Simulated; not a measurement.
**Electric field gradients in LiSiP**

The calculation used DFT PBE, scalar-relativistic, plane waves, PAW. Settings: 420 eV plane-wave cutoff, Γ-centred 9×9×9 mesh, fixed occupations. No spin polarisation.

The cell, relaxed at this level:
```yaml
crystal:
  lattice:
    - [1.76566, 1.01940, 6.05097]
    - [-1.76566, 1.01940, 6.05097]
    - [0.00000, -2.03880, 6.05097]
  atoms:
    - { symbol: Li, position: [0.86674, 0.86674, 0.86674] }
    - { symbol: Si, position: [0.72615, 0.72615, 0.72615] }
    - { symbol: P, position: [0.99981, 0.99981, 0.99981] }
```

This structure is a trial: an element of a database structure was replaced and the cell relaxed, so another structure or a mixture of phases may lie lower.

Problem. Give V_zz (10²¹ V/m²) and the asymmetry η at each distinct site.

Solution.
```json
{"atom": "Li (atom 1)", "V_zz": "-0.506", "η": "0.00"}
{"atom": "Si (atom 2)", "V_zz": "-4.43", "η": "0.00"}
{"atom": "P (atom 3)", "V_zz": "-3.79", "η": "0.00"}
```

Cost: the run behind this (3 atoms in its input, 2 SCF iterations) took 7.5 s (wall time) on one thread (processor not recorded). The program was a development build.
